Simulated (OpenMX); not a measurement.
# Bi in OpenMX: notebook

The runs below take Bi through band structure, with PBE.

All numbers are computed with OpenMX 3.8.5; they aren't measurements. Logs are shortened: lines on timing, memory, paths and dates and some standing lists are left out, and cuts for length are marked.

## 1. Starting point

The cell holds a sheet with vacuum, 1 atom: a = 3.129 Å, b = 3.129 Å, c = 23.800 Å, α = 90.00°, β = 90.00°, γ = 90.00°.

The cell was built by a generator and needn't be a form met in nature.

## 2. Band structure, PBE, non-collinear spin, zero start

Bi.dat

```
System.CurrrentDirectory             ./
System.Name                          Bi
DATA.PATH                            ./DFT_DATA13
level.of.stdout                      1
level.of.fileout                     1
Species.Number                       1
<Definition.of.Atomic.Species
  Bi  Bi8.0-s3p2d2f1         Bi_PBE13
Definition.of.Atomic.Species>

Atoms.Number                         1
Atoms.SpeciesAndCoordinates.Unit     FRAC
<Atoms.SpeciesAndCoordinates
    1  Bi    0.5000000000    0.5000000000    0.2941200000   7.500  7.500     0.00    0.00    0.00    0.00  0  off
Atoms.SpeciesAndCoordinates>

Atoms.UnitVectors.Unit               Ang
<Atoms.UnitVectors
     3.1293200000    0.0000000000    0.0000000000
     0.0000000000    3.1293200000    0.0000000000
     0.0000000000    0.0000000000   23.8000000000
Atoms.UnitVectors>

scf.XcType                           GGA-PBE
scf.SpinPolarization                 nc
scf.ElectronicTemperature            580.226
scf.energycutoff                     500.0
scf.maxIter                          100
scf.EigenvalueSolver                 band
scf.Kgrid                            5 5 1
scf.Mixing.Type                      rmm-diisk
scf.Init.Mixing.Weight               0.05
scf.Min.Mixing.Weight                0.001
scf.Max.Mixing.Weight                0.3
scf.Mixing.History                   25
scf.Mixing.StartPulay                8
scf.criterion                        1.0e-7
MD.Type                              nomd
Band.dispersion                      on
Band.Nkpath                          3
<Band.kpath
   23   0.000000  0.000000  0.000000    0.000000  0.500000  0.000000  G X
   23   0.000000  0.500000  0.000000    0.500000  0.500000  0.000000  X M
   33   0.500000  0.500000  0.000000    0.000000  0.000000  0.000000  M G
Band.kpath>
```

Potentials or basis: OpenMX 2013 PBE set, Bi8.0-s3p2d2f1, grid cutoff 500 Ry.

The run is started by

```console
> openmx Bi.dat -nt 1 > Bi.std
```

Bi.out:

```text
Required cutoff energy (Ryd) for 3D-grids = 500.0000
      Used cutoff energy (Ryd) for 3D-grids = 497.8525, 497.8525, 499.6296
  Num. of grids of a-, b-, and c-axes = 42, 42, 320

  Num.Grid1.    42
  Num.Grid2.    42
  Num.Grid3.   320

  Cell_Volume =   1572.799693791988 (Bohr^3)
  GridVol     =      0.002786280637 (Bohr^3)
  Cell vectors (bohr) of the grid cell (gtv)
    gtv_a =  0.140798984061,  0.000000000000,  0.000000000000
    gtv_b =  0.000000000000,  0.140798984061,  0.000000000000
    gtv_c =  0.000000000000,  0.000000000000,  0.140548370401
    |gtv_a| =  0.140798984061
    |gtv_b| =  0.140798984061
    |gtv_c| =  0.140548370401

***********************************************************

***********************************************************
                  SCF history at MD= 1
***********************************************************

   SCF=   1  NormRD=  1.000000000000  Uele= -11.289701677760
   SCF=   2  NormRD=  0.784827973767  Uele= -11.336057447404
   SCF=   3  NormRD=  0.693545263215  Uele= -11.385921627687
   SCF=   4  NormRD=  0.510339107183  Uele= -11.487798931472
   SCF=   5  NormRD=  0.378552043542  Uele= -11.563338864206
   SCF=   6  NormRD=  0.281693632553  Uele= -11.619835399889
   SCF=   7  NormRD=  0.209016581954  Uele= -11.662360830688
   SCF=   8  NormRD=  0.088949910030  Uele= -11.694491710216
   SCF=   9  NormRD=  0.022719454207  Uele= -11.830486313088
   SCF=  10  NormRD=  0.003744017294  Uele= -11.828317793196
   SCF=  11  NormRD=  0.000718479967  Uele= -11.838709774033
   SCF=  12  NormRD=  0.000126820266  Uele= -11.839585972701
   SCF=  13  NormRD=  0.000029466645  Uele= -11.839535884152
   SCF=  14  NormRD=  0.000005815896  Uele= -11.839529530658
   SCF=  15  NormRD=  0.000000497669  Uele= -11.839525590860
   SCF=  16  NormRD=  0.000000120686  Uele= -11.839525507167

***********************************************************
        Total energy (Hartree) at MD = 1
***********************************************************

  Uele.        -11.839525507167

  Ukin.         39.308111150461
  UH0.        -297.379787024468
  UH1.           0.003300077261
  Una.         -32.856982114548
  Unl.          -5.764462857429
  Uxc0.         -7.613118103505
  Uxc1.         -7.613118103504
[... 204 lines left out ...]
  px          1   -0.011351170 -0.011351170  -0.022702341   0.000000000    90.0000    0.0000
  py          1   -0.011351170 -0.011351170  -0.022702341   0.000000000    90.0000    0.0000
  pz          1   -0.000468595 -0.000468595  -0.000937191   0.000000000    90.0728   -0.0423
   sum over m     -0.023170936 -0.023170936  -0.046341872   0.000000000
   sum over m+mul  1.331339790  1.331339790   2.662679579   0.000000000
  d3z^2-r^2   0    0.999518267  0.999518267   1.999036535   0.000000000    90.0000    0.0000
  dx^2-y^2    0    0.998757789  0.998757789   1.997515578   0.000000000    90.0000    0.0000
  dxy         0    0.999339268  0.999339268   1.998678537   0.000000000    90.0000    0.0000
  dxz         0    0.999040288  0.999040288   1.998080576   0.000000000    90.0000    0.0000
  dyz         0    0.999040288  0.999040288   1.998080576   0.000000000    90.0000    0.0000
   sum over m      4.995695900  4.995695900   9.991391800   0.000000000
  d3z^2-r^2   1    0.007256622  0.007256622   0.014513245   0.000000000    90.0000    0.0000
  dx^2-y^2    1    0.038075659  0.038075659   0.076151319   0.000000000    90.4177   -0.0387
  dxy         1    0.041626794  0.041626794   0.083253588   0.000000000    90.0000    0.0000
  dxz         1    0.026296309  0.026296309   0.052592619   0.000000000    90.0919   -0.0046
  dyz         1    0.026296309  0.026296309   0.052592619   0.000000000    90.1379   -0.0057
   sum over m      0.139551695  0.139551695   0.279103389   0.000000000
   sum over m+mul  5.135247595  5.135247595  10.270495190   0.000000000
  f5z^2-3r^2  0    0.004141219  0.004141219   0.008282439   0.000000000    90.0000    0.0000
  f5xz^2-xr^2 0    0.000084592  0.000084592   0.000169184   0.000000000    90.0000    0.0000
  f5yz^2-yr^2 0    0.000084592  0.000084592   0.000169184   0.000000000    90.0000    0.0000
  fzx^2-zy^2  0    0.021117788  0.021117788   0.042235577   0.000000000    90.0860    0.0076
  fxyz        0   -0.000380353 -0.000380353  -0.000760705   0.000000000    90.0000    0.0000
  fx^3-3*xy^2 0    0.015207571  0.015207571   0.030415141   0.000000000    90.0000    0.0000
  f3yx^2-y^3  0    0.015207571  0.015207571   0.030415141   0.000000000    90.0000    0.0000
   sum over m      0.055462980  0.055462980   0.110925961   0.000000000
   sum over m+mul  0.055462980  0.055462980   0.110925961   0.000000000

***********************************************************
                     Orbital moments
***********************************************************

   Total Orbital Moment (muB)   0.000000000   Angles  (Deg) 90.014490878  44.981808249

          Orbital moment (muB)   theta (Deg)  phi (Deg)
    1   Bi   0.00000            90.01449   44.98181

  Decomposed Orbital Moments

    1   Bi         Orbital Moment(muB)    Angles (Deg)
            multiple
  s           0    0.000000000           90.0000    0.0000
   sum over m      0.000000000           90.0000    0.0000
  s           1    0.000000000           90.0000    0.0000
   sum over m      0.000000000           90.0000    0.0000
  s           2    0.000000000           90.0000    0.0000
   sum over m      0.000000000           90.0000    0.0000
  px          0    0.000000000           90.0413  270.0000
  py          0    0.000000000           90.0766  180.0000
  pz          0    0.000000000           90.0340  225.0955
   sum over m      0.000000000           90.0586  225.0955
  px          1    0.000000000           90.0000    0.0000
  py          1    0.000000000           90.0000    0.0000
  pz          1    0.000000000           90.0000    0.0000
   sum over m      0.000000000           86.8476   44.3566
  d3z^2-r^2   0    0.000000000           89.9975  225.4829
  dx^2-y^2    0    0.000000000           90.0000    0.0000
  dxy         0    0.000000000           90.0000    0.0000
  dxz         0    0.000000000           89.3779  266.5584
  dyz         0    0.000000000           89.3729  183.7675
   sum over m      0.000000000           89.9003  225.7380
  d3z^2-r^2   1    0.000000000           90.0004   45.0015
  dx^2-y^2    1    0.000000000           89.8637   44.9668
  dxy         1    0.000000000           89.9741   45.0001
  dxz         1    0.000000000           89.9898   69.0329
  dyz         1    0.000000000           89.9897   20.9667
   sum over m      0.000000000           89.9877   44.9995
  f5z^2-3r^2  0    0.000000000           90.0005   44.9618
  f5xz^2-xr^2 0    0.000000000           90.0045  -72.6319
  f5yz^2-yr^2 0    0.000000000           90.0045  162.6271
  fzx^2-zy^2  0    0.000000000           89.9007  224.9971
  fxyz        0    0.000000000           89.9063   44.9973
  fx^3-3*xy^2 0    0.000000000           90.2706   60.0713
  f3yx^2-y^3  0    0.000000000           90.2660   29.9265
   sum over m      0.000000000           90.2492   44.9664

***********************************************************
       xyz-coordinates (Ang) and forces (Hartree/Bohr)
***********************************************************

<coordinates.forces
  1
    1    Bi     1.56466   1.56466   7.00006  -0.000000000000 -0.000000000000  0.000003326238
coordinates.forces>

***********************************************************
       Fractional coordinates of the final structure
***********************************************************

     1     Bi     0.50000000000000   0.50000000000000   0.29412000000000
```

It took 84 s on 1 thread of Arm Neoverse V2, shared host; peak memory 2.6 GiB.

Results:

| Item | Value |
| --- | --- |
| Free energy | -2065.3917 eV |
| Band gap along the path | none (metal or under the smearing width) |
| Net moment | 0.00 μB per cell |

Levels at the corners of the path, in eV from the Fermi level:
| point | band 13 | band 14 | band 15 | band 16 | band 17 | band 18 | band 19 | band 20 |
| --- | --- | --- | --- | --- | --- | --- | --- | --- |
| Γ | -2.65 | -2.65 | 4.26 | 4.26 | 4.34 | 4.34 | 4.34 | 4.34 |
| X | -4.97 | -4.97 | -0.24 | -0.24 | 4.69 | 4.69 | 6.67 | 6.67 |
| M | -2.86 | -2.86 | -2.86 | -2.86 | 2.09 | 2.09 | 3.77 | 3.77 |
| Γ | -2.65 | -2.65 | 4.26 | 4.26 | 4.34 | 4.34 | 4.34 | 4.34 |

Caveat: the k mesh is coarse (spacing up to 0.40 Å⁻¹), so the values aren't converged; no basis functions reach into the vacuum, so the work function isn't listed; spin-orbit coupling is left out, which moves the levels of the heavy elements; the basis of atomic orbitals isn't converged, which shifts pressures, moduli and gaps.

## 3. Band structure, PBE, non-collinear spin, zero start, spin-orbit coupling

Bi.dat, as its differences from that of step 2:

```diff
@@ -25,2 +25,3 @@
 scf.SpinPolarization                 nc
+scf.SpinOrbit.Coupling               on
 scf.ElectronicTemperature            580.226
```

Potentials or basis: OpenMX 2013 PBE set, Bi8.0-s3p2d2f1, grid cutoff 500 Ry.

The run is started by

```console
> openmx Bi.dat -nt 1 > Bi.std
```

Run time: 85 s. Hardware: 1 thread of Arm Neoverse V2, shared host; peak memory 2.6 GiB.

It converged, with:

```
Band gap along the path : none (metal or under the smearing width)
Net moment              : 0.00 μB per cell
```

Levels at the corners of the path, in eV from the Fermi level:
```tsv
point	band 13	band 14	band 15	band 16	band 17	band 18	band 19	band 20
Γ	-2.75	-2.75	3.47	3.47	4.23	4.23	5.49	5.49
X	-4.98	-4.98	-0.21	-0.21	4.72	4.72	6.80	6.80
M	-3.60	-3.60	-2.03	-2.03	2.35	2.35	3.87	3.87
Γ	-2.75	-2.75	3.47	3.47	4.23	4.23	5.49	5.49
```

Caveat: the k mesh is coarse (spacing up to 0.40 Å⁻¹), so the values aren't converged; no basis functions reach into the vacuum, so the work function isn't listed; total energies with and without spin-orbit coupling shouldn't be compared in this program; the basis of atomic orbitals isn't converged, which shifts pressures, moduli and gaps.
